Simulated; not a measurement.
## Sc2Fe3Rh, a cell with a point defect

```
CELL_PARAMETERS angstrom
-0.12162 3.34212 3.33200
3.49747 -0.15937 3.36975
3.46638 3.34878 -0.12828
ATOMIC_POSITIONS crystal
Sc 0.03256 0.98871 0.95409
Sc 0.31971 0.24677 0.18404
Fe 0.61166 0.63966 0.66066
Rh 0.08635 0.60034 0.65818
Fe 0.59895 0.59566 0.13654
Fe 0.62793 0.09266 0.61073
```

Method: PBE, no spin polarisation; PAW, plane waves to 420 eV, 5×5×5 (shifted by 0, 0.5, 0 steps) mesh, fermi-dirac occupations (width 0.1 eV), atoms fixed.

Task: Is there a gap?

Result: It is a metal, with about 9 states/eV a cell as the mean within 0.25 eV of the Fermi level, mostly Fe d (77 %).

Task: Is it stable against the elements?

Result: -0.03 eV an atom against the elements' usual phases (free molecules for gases, crystals otherwise, with no correction for O₂ or N₂), too near zero to call. Relaxing would lower it.

Task: What does the stress say?

Result: The pressure is 16.0 GPa (compression positive), so with the atoms held at these fractions the cell would first expand; the forces are large, so a full relaxation may end otherwise. The principal stresses 7.6, 11.0, 29.2 GPa differ, so its shape would change too.

Task: Which atom feels the largest force, and which way?

Result: The largest is on Rh4: 4.49 eV/Å, components (-2.08, 1.97, 3.45). It makes 152° with the line to a nearest neighbour, Fe3 at 2.16 Å, pointing away from it.

Task: What do density and ELF say about some of the short contacts?

Result: Fe–Fe at 2.13 Å: least valence density 0.69 e/Å³ and ELF 0.27 there. Fe–Rh at 2.16 Å: least valence density 0.80 e/Å³ and ELF 0.24 there. Sc–Fe at 2.45 Å: least valence density 0.35 e/Å³ and ELF 0.17 there. Both are smooth PAW fields, read partly inside the augmentation spheres.

Origin: a cell with a point defect, so it need not be a known compound. Caveats: no spin polarisation, so a magnetic state may lie lower; the k mesh is coarse if the cell is a metal; atoms or cell far from equilibrium.

The run behind this (6 atoms in its input) needed 1.8 min (wall time) on 2 threads (processor not recorded). The program was a development build.
